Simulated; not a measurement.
TaGe$_{3}$W$_{4}$: computed properties

All numbers below come from DFT PBE, scalar-relativistic, plane waves, PAW.

Plane waves to 420 eV, a k mesh through Γ of 8×8×8 on the computed 16-atom cell and Gaussian smearing (0.10 eV); no spin polarisation.

The structure is relaxed at this level of theory with its symmetry kept, and needn't be the ground state of this composition.

```
Ta Ge W
1.0
    -4.93903    4.93903    2.58218
     4.93903   -4.93903    2.58218
     4.93903    4.93903   -2.58218
Ta Ge W
2 6 8
Direct
  0.25000 0.75000 0.50000
  0.75000 0.25000 0.50000
  0.75000 0.75000 0.00000
  0.25000 0.25000 0.00000
  0.82580 0.67420 0.50000
  0.67420 0.17420 0.84839
  0.32580 0.82580 0.15161
  0.17420 0.32580 0.50000
  0.72993 0.43144 0.16137
  0.06856 0.77007 0.83863
  0.77007 0.93144 0.70151
  0.43144 0.27007 0.70151
  0.22993 0.06856 0.29849
  0.56856 0.72993 0.29849
  0.27007 0.56856 0.83863
  0.93144 0.22993 0.16137
```

* Space group: I4/mcm (No. 140)
* Volume per atom: 15.75 Å³
* Formation energy from the elements' standard states (uncorrected): +0.106 eV/atom
* Kohn–Sham band gap: none (metal)
* Density of states at the Fermi level: 8.5 states/eV per cell
* Orbital (Löwdin) character within 0.5 eV of the Fermi level: W 5d 73 %, Ta 5d 11 %, Ge 4p 7 %

Spin-orbit coupling is left out, which matters for the bands of heavy elements.

The cell was found from a proposed guess, not taken from experiment. Löwdin shares on free-atom orbitals overweight diffuse shells.

Wall-clock times with 16 atoms in the input, where recorded: PBE cell relaxation (2 runs), 3.6 to 12 min each; PBE single point, 9.5 min. They ran on one thread of Arm Neoverse V2. Launch command: `dft run input.yaml --threads 1 --pin off --max-ram 2560MiB --backend cpu --events-out ev --progress --plain --runs-dir out`. The times give a sense of scale, and aren't a controlled comparison. The hosts were shared, so the times are rough. The program was a development build.
